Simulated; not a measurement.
AgBiS$_{2}$: reading a single point

```
CELL_PARAMETERS angstrom
1.21489 -3.91258 0.00000
0.00000 2.14490 -3.49051
5.69284 3.91258 0.00000
ATOMIC_POSITIONS crystal
Ag 0.00000 0.00000 0.00000
Bi 0.50000 0.50000 0.50000
S 0.26000 0.74000 0.78000
S 0.74000 0.26000 0.22000
```

Method: PBE, no spin polarisation; PAW, plane waves to 420 eV, 10×10×10 Γ-centred mesh, fermi-dirac occupations (width 0.1 eV), atoms fixed.

**Forces.** The largest is on S3 (and as large on other atoms): 0.95 eV/Å, components (-0.89, -0.28, -0.17). It makes 121° with the line to a nearest neighbour, Ag1 at 2.76 Å.
**Formation energy.** -0.19 eV an atom against the elements' usual phases (free molecules for gases, crystals otherwise, with no correction for O₂ or N₂), so it is bound against them; other compounds may still compete. Relaxing would lower it.
**Electronic structure.** The gap is 0.44 eV, indirect (the least direct gap found is 1.10 eV). A semilocal functional usually gives too small a gap.
**Stress.** The pressure is -3.9 GPa (compression positive), so with the atoms held at these fractions the cell would first shrink; the forces are large, so a full relaxation may end otherwise. The principal stresses -5.0, -3.4, -3.4 GPa differ, so its shape would change too.

Origin: a known structure type with other elements, at an estimated volume, so it need not be a known compound. Caveats: no spin-orbit coupling, which can shift this gap by tenths of an eV.

Time and hardware: the run behind this (4 atoms in its input) took 34 s of wall time on one thread (processor not recorded). The program was a development build.
